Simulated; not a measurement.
**Si2Ni: reading a single point**

```
Ni Si
1.0
     4.49952    0.00000    0.00000
     2.21113   -4.07458    0.00000
     0.00000    0.00000   24.41452
Ni Si
4 8
Direct
  0.18907 0.00715 0.34929
  0.68217 0.92256 0.51117
  0.74451 0.95172 0.34815
  0.20382 0.94906 0.51686
  0.09045 0.76635 0.43263
  0.55266 0.70655 0.59626
  0.70055 0.50192 0.37717
  0.16755 0.45499 0.54036
  0.32674 0.15034 0.43314
  0.84956 0.09732 0.59261
  0.67340 0.45881 0.48399
  0.22120 0.38070 0.65185
```

Method: LDA, dipole correction along c with an applied field of -0.042 V/Å, no spin polarisation; PAW, plane waves to 420 eV, 5×5×1 (shifted by 0.5, 0, 0 steps) mesh, fermi-dirac occupations (width 0.1 eV), atoms fixed.

**Question.** What do density and ELF say about some of the short contacts?

**Answer.** Ni–Ni at 2.10 Å: least valence density 0.67 e/Å³ and ELF 0.25 there. Both are smooth PAW fields, read partly inside the augmentation spheres.

**Question.** Where is the largest force?

**Answer.** The largest is on Ni2: 3.46 eV/Å, components (3.38, -0.57, -0.50). It makes 167° with the line to a nearest neighbour, Ni4 at 2.10 Å, pointing away from it.

**Question.** Is there a gap?

**Answer.** It is a metal, with about 7 states/eV a cell as the mean within 0.25 eV of the Fermi level, mostly Si p (43 %), Ni d (36 %) and Si s (12 %).

Origin: a slab in vacuum, so it need not be a known compound. Caveats: the exchange-correlation potential is rough where the density is thin; no spin polarisation, so a magnetic state may lie lower; the k mesh is coarse if the cell is a metal; atoms or cell far from equilibrium; stress is the mean over slab and vacuum.

Cost: the run behind this (12 atoms in its input) needed 66 s of wall time on 2 threads (processor not recorded). The program was a development build.
